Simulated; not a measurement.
Method: DFT PBE, scalar-relativistic, plane waves, PAW. Settings: cutoff 420 eV, Γ-centred meshes spaced at most about 0.3 Å⁻¹, and about 0.25 Å⁻¹ or finer for metals (2π included), Gaussian smearing. No spin polarisation.

All energies are static (0 K, no zero-point motion).

Compare these two cells of Si5F, each relaxed at this level.

1.

```cif
data_structure
_symmetry_space_group_name_H-M 'P-62m'
_symmetry_Int_Tables_number 189
_cell_length_a 4.6665
_cell_length_b 4.6665
_cell_length_c 4.5101
_cell_angle_alpha 90.000
_cell_angle_beta 90.000
_cell_angle_gamma 120.000
_cell_volume 85.06
loop_
_atom_site_label
_atom_site_type_symbol
_atom_site_symmetry_multiplicity
_atom_site_Wyckoff_symbol
_atom_site_fract_x
_atom_site_fract_y
_atom_site_fract_z
_atom_site_occupancy
Si1 Si 3 f 0.00000 0.35078 0.00000 1
Si2 Si 2 d 0.66667 0.33333 0.50000 1
F1 F 1 b 0.00000 0.00000 0.50000 1
```

2.

```cif
data_structure
_symmetry_space_group_name_H-M 'Cmm2'
_symmetry_Int_Tables_number 35
_cell_length_a 4.4254
_cell_length_b 7.2742
_cell_length_c 7.6319
_cell_angle_alpha 90.000
_cell_angle_beta 90.000
_cell_angle_gamma 90.000
_cell_volume 245.68
loop_
_atom_site_label
_atom_site_type_symbol
_atom_site_symmetry_multiplicity
_atom_site_Wyckoff_symbol
_atom_site_fract_x
_atom_site_fract_y
_atom_site_fract_z
_atom_site_occupancy
Si1 Si 4 e 0.50000 0.16849 0.87133 1
Si2 Si 4 e 0.50000 0.17019 0.18221 1
Si3 Si 2 a 0.00000 0.00000 0.79900 1
F1 F 2 a 0.00000 0.00000 0.58430 1
```

Question: Which form is favoured at zero pressure, and by what margin per atom?

Answer: Cell 2 is lower, by 0.31 eV/atom. Cell 1 has space group P-62m (No. 189), 14.2 Å³/atom and no gap on its mesh; cell 2 has space group Cmm2 (No. 35), 20.5 Å³/atom and no gap. Counting Si atoms around F (those within 1.25 times the shortest such distance or 1.15 times the sum of covalent radii; the shortest distance is added where it is long for a bond), cell 1 has F 12 from 2.7 Å and cell 2 has F 1. Cell 2 holds Si–Si nets (shortest 2.37 Å); in cell 1 the shortest Si–Si distance is 2.63 Å, near bonding range too. Origin: cell 1, invented; cell 2, invented, then shaken at random and relaxed again.

Weakly bound directions are ill-defined at this level, which has no dispersion term (Cmm2), and this can change margins and order among such cells. Cells relaxed within their symmetry can be saddle points.

The Cmm2 cell is preferred by 0.31 eV/atom, and the way fluorine is bound probably contributes to this. There it has a single silicon neighbour, as expected for a small, strongly electronegative atom that forms one short, strong, polar bond to silicon. In the P-62m cell it sits in a cage of 12 silicon atoms starting at 2.7 Å, far beyond a normal Si–F bond. The silicon framework probably adds to the difference: its shortest contact in Cmm2, 2.37 Å, is close to that in elemental silicon, while 2.63 Å in P-62m indicates stretched, weaker bonding. The energies are not broken down, so the share of each contribution is open.

The missing gap says little about either bonding pattern. Each primitive cell holds an odd number of electrons, so without spin polarisation a band must remain partly filled. The much smaller volume of P-62m suggests that compression would narrow its enthalpy disadvantage. The comparison ranks only these two cells and doesn't show that either would survive against separation into silicon and the very stable silicon tetrafluoride.
